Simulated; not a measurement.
Level of theory: DFT PBE, scalar-relativistic, plane waves, PAW. All cells share a 420 eV cutoff and Γ-centred k meshes spaced at most about 0.3 Å⁻¹ (about 0.25 or finer for metals, 2π included). No spin polarisation.

Temperature and zero-point effects are left out.

Two relaxed structures of BiSb3O:

A.

```cif
data_structure
_symmetry_space_group_name_H-M 'P6/mmm'
_symmetry_Int_Tables_number 191
_cell_length_a 6.4959
_cell_length_b 6.4959
_cell_length_c 4.2183
_cell_angle_alpha 90.000
_cell_angle_beta 90.000
_cell_angle_gamma 120.000
_cell_volume 154.15
loop_
_atom_site_label
_atom_site_type_symbol
_atom_site_symmetry_multiplicity
_atom_site_Wyckoff_symbol
_atom_site_fract_x
_atom_site_fract_y
_atom_site_fract_z
_atom_site_occupancy
Sb1 Sb 3 g 0.50000 0.00000 0.50000 1
Bi1 Bi 1 b 0.00000 0.00000 0.50000 1
O1 O 1 a 0.00000 0.00000 0.00000 1
```

B.

```cif
data_structure
_symmetry_space_group_name_H-M 'R3m:H'
_symmetry_Int_Tables_number 160
_cell_length_a 6.9538
_cell_length_b 6.9538
_cell_length_c 9.0852
_cell_angle_alpha 90.000
_cell_angle_beta 90.000
_cell_angle_gamma 120.000
_cell_volume 380.46
loop_
_atom_site_label
_atom_site_type_symbol
_atom_site_symmetry_multiplicity
_atom_site_Wyckoff_symbol
_atom_site_fract_x
_atom_site_fract_y
_atom_site_fract_z
_atom_site_occupancy
Sb1 Sb 9 b 0.48651 0.51349 0.05870 1
Bi1 Bi 3 a 0.33333 0.66667 0.64852 1
O1 O 3 a 0.33333 0.66667 0.20732 1
```

Question: Which form is favoured at zero pressure, and by what margin per atom?

Answer: B is lower, by 294 meV/atom. A has space group P6/mmm (No. 191), 30.8 Å³/atom and no gap on its mesh; B has space group R3m (No. 160), 25.4 Å³/atom and no gap. Counting Bi or Sb atoms around O (for each partner element, those within 1.25 times its shortest distance or 1.15 times the sum of covalent radii, where it is the nearest in units of that sum or under 1.3; a plus sign parts groups by distance over the sum of covalent radii), A has O 2 and B has O 3+3. The denser one is the lower, and pressure would at first widen the difference. In A, around Sb lie 4 Sb at 3.25 Å, 2 Bi at 3.25 Å, 4 O at 3.87 Å and 2 Sb at 4.22 Å; Bi has 2 O at 2.11 Å and 6 Sb at 3.25 Å; O is surrounded by 2 Bi at 2.11 Å and 12 Sb at 3.87 Å. In B, Sb has 1 O at 2.29 Å, 1 O at 2.74 Å, 1 Bi at 3.18 Å, 2 Sb at 3.20 Å and 2 Bi at 3.55 Å; around Bi lie 3 Sb at 3.18 Å and 6 Sb at 3.55 Å; O has 3 Sb at 2.29 Å and 3 Sb at 2.74 Å. Both come from invented guesses. The lowest form computed isn't among them: it has space group I-4m2 (No. 119), 28.4 Å³/atom and lies 96 meV/atom below the best shown.

These runs have no spin–orbit coupling, which can matter for Bi and Sb. Cells relaxed within their symmetry can be saddle points. Some candidate types were left out of the draw beforehand, so a known form may be missing.
